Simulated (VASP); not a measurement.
Wanted: the native input for a VASP 6.6.1 run.

* Task: electrostatic potential
* Functional: LDA
* Potentials or basis: VASP PAW LDA potentials, release 64 (Al, As)
* Cutoff: 520 eV
* k mesh: 8 × 6 × 8
* Occupations: gaussian, width 0.02 eV
* Spin: no spin polarisation
* Further INCAR settings: ALGO = Normal; EDIFF = 1e-07

The structure of AlAs lies in POSCAR:

```
AlAs                                    
1.0
    4.0130628506      0.0000000000      0.0000000000
    0.0000000000      5.6753279100      0.0000000000
    0.0000000000      0.0000000000      3.9704659076
  Al              As            
     2     2
Direct
     0.0000000000000000    0.9992126367188281    0.0000000000000000
     0.5000000000000000    0.4992126367188282    0.5000000000000000
     0.0000000000000000    0.2507873632811718    0.5000000000000000
     0.5000000000000000    0.7507873632811719    0.0000000000000000
```

The cell was built by a generator and isn't the measured one.

These files were run (other wordings do the same):

INCAR

```
PREC = Accurate
ENCUT = 520
EDIFF = 1E-7
ISMEAR = 0
SIGMA = 0.02
LREAL = False
LASPH = True
NELM = 60
ALGO = Normal
ISIF = 2
LWAVE = False
LCHARG = True
GGA = CA
LVHAR = True
```

KPOINTS

```
regular mesh
0
Gamma
  8 6 8
```

Potentials or basis: VASP PAW LDA potentials, release 64 (Al, As).

Run with:

```bash
$ cat potpaw_LDA.64/Al/POTCAR potpaw_LDA.64/As/POTCAR > POTCAR
$ mpirun -np 1 vasp_std > vasp.out
```

It gave:

```
Pressure               : -0.7 GPa
Band gap on the k mesh : 1.27 eV
```

Wall time 52 s on 1 thread of AMD EPYC 9R45 96-Core Processor (Zen 5), with other jobs on the host, peak memory 0.21 GiB.
